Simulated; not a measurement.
## CuHgSeI, a cell with some sites substituted

```yaml
crystal:
  lattice:
    - [10.29945, 0.09718, -0.08168]
    - [0.08916, 9.52652, -0.01733]
    - [-0.03377, -0.00781, 4.11810]
  atoms:
    - { symbol: Hg, position: [0.25444, 0.22192, 0.51310] }
    - { symbol: Hg, position: [0.76049, 0.76454, 0.48399] }
    - { symbol: I, position: [0.25396, 0.97685, 0.99137] }
    - { symbol: I, position: [0.74532, 0.02366, 0.98831] }
    - { symbol: Hg, position: [0.49951, 0.50630, 0.48859] }
    - { symbol: Hg, position: [0.00303, 0.49881, 0.50542] }
    - { symbol: Se, position: [0.49235, 0.23707, 0.51437] }
    - { symbol: Se, position: [0.51941, 0.75590, 0.50655] }
    - { symbol: Se, position: [0.98062, 0.75969, 0.50244] }
    - { symbol: Se, position: [0.02148, 0.23615, 0.50577] }
    - { symbol: I, position: [0.25262, 0.53742, 0.99662] }
    - { symbol: I, position: [0.75525, 0.46579, 0.00536] }
    - { symbol: Cu, position: [0.58192, 0.20911, 0.00369] }
    - { symbol: Cu, position: [0.42709, 0.79378, 0.97949] }
    - { symbol: Cu, position: [0.07070, 0.79452, 0.99867] }
    - { symbol: Cu, position: [0.92821, 0.20638, 0.97830] }
```

Single point with PBEsol, collinear spin. Cutoff 420 eV, PAW datasets, 2×2×5 (shifted by 0, 0, 0.5 steps) k mesh, fermi-dirac filling (width 0.0292 eV).

The state carries no moments; the state need not be the lowest.

Question: What does the stress say?

Answer: The pressure is 5.3 GPa (compression positive), so with the atoms held at these fractions the cell would first expand; the forces are large, so a full relaxation may end otherwise. The principal stresses 3.3, 4.9, 7.7 GPa differ, so its shape would change too.

Question: Describe some of the short contacts.

Answer: Se–Cu at 2.21 Å: least valence density 0.66 e/Å³ and ELF 0.28 there. Hg–Se at 2.27 Å: least valence density 0.86 e/Å³ and ELF 0.51 there. I–Cu at 2.42 Å: least valence density 0.53 e/Å³ and ELF 0.32 there. These are pseudo-fields; inside the PAW spheres they differ from the all-electron ones.

Question: Metal or insulator? Give the gap.

Answer: The gap on the k mesh is 1.10 eV; the mesh may miss the band edges, so the true gap of this level can be smaller.

Question: Is it stable against the elements?

Answer: -0.09 eV an atom against the elements' usual phases (free molecules for gases, crystals otherwise, with no correction for O₂ or N₂), so it is bound against them; other compounds may still compete. Relaxing would lower it.

Origin: a cell with some sites substituted, so it need not be a known compound. Caveats: an odd or shifted mesh can miss the band edges, so this level's true gap may be smaller; no spin-orbit coupling, which can shift this gap by tenths of an eV; atoms or cell far from equilibrium.

Cost: the run behind this (16 atoms in its input) took 4.6 min of wall time on 2 threads (processor not recorded). The program was a development build.
